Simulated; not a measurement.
The cell is ZrSSe (Janus 2H monolayer); cell and atoms were relaxed with r2SCAN. The sheet's in-plane cell has a = 3.643 Å, b = 3.643 Å (γ = 120.0°), and its outermost atoms lie 3.23 Å apart along the normal. Zr has 3 S at 2.58 Å and 3 Se at 2.72 Å; S has 3 Zr at 2.58 Å; Se has 3 Zr at 2.72 Å.

The questions ask for values computed with an electronic-structure code on this geometry. All values are calculated for a non-magnetic cell, which may be hypothetical.

Q: Is there a gap with r2SCAN, and of what kind?

A: r2SCAN gives an indirect gap of 1.19 eV, from K–Γ (0.64 of the way from K) to Γ–M (0.77 of the way from Γ); the least direct gap is 1.43 eV at K–Γ (0.40 of the way from K).

Q: How does the gap change from r2SCAN to LDA (12×12×1)?

A: LDA gives an indirect gap of 0.78 eV, from K–Γ (0.64 of the way from K) to Γ–M (0.77 of the way from Γ); the least direct gap is 1.05 eV at K–Γ (0.40 of the way from K). The gap differs by -0.41 eV from r2SCAN's.

Q: How does the gap change from r2SCAN to PBE (12×12×1)?

A: With PBE the valence top lies at K–Γ (0.60 of the way from K) and the conduction bottom at Γ–M (0.80 of the way from Γ), 0.89 eV higher; the smallest vertical gap, at K–Γ (0.40 of the way from K), is 1.14 eV. The gap differs by -0.30 eV from r2SCAN's.

Q: Estimate the gap with r2SCAN0 on 6×6×1.

A: r2SCAN0 gives an indirect gap of 2.58 eV, from K–Γ (0.64 of the way from K) to Γ–M (0.77 of the way from Γ); the least direct gap is 2.92 eV at K–Γ (0.40 of the way from K). The gap differs by +1.39 eV from r2SCAN's.

Q: Order these levels by the gap that they give, smallest first.
A. r2SCAN0
B. HSE06
C. r2SCAN
D. PBE
E. PBE0
F. r2SCANh
G. LDA

A: G (0.78 eV), D (0.89 eV), C (1.19 eV), B (1.66 eV), F (1.73 eV), E (2.36 eV), A (2.58 eV).

Spin-orbit coupling is left out.

Where an edge lies off the special points, it is a point of the mesh or the k point where a search put PBE's edge or least direct gap, reused for the other functionals, whose own edges may lie a little apart; PBE's own value is read along its path and can be a few hundredths of an eV high.

The meshes of the hybrids are coarse, so their gaps aren't converged to the digits shown.

Cost: 9 timed runs behind this (inputs of 3 atoms) took 5.5 s to 4.5 min of wall time each (median 44 s), on 4 threads of Arm Neoverse V1. Among them: LDA single point, 5.5 s; r2SCAN single point, 13 s; PBE relaxation, 25 s; HSE06 single point, 2.7 min; PBE0 single point, 2.7 min; r2SCAN0 single point, 4.5 min. Launch command: `dft run input.yaml --threads 4 --pin off --max-ram 5529MiB --backend cpu --events-out ev --progress --plain --runs-dir out`. This isn't a like-for-like benchmark. The hosts were shared, and the program was a development build.
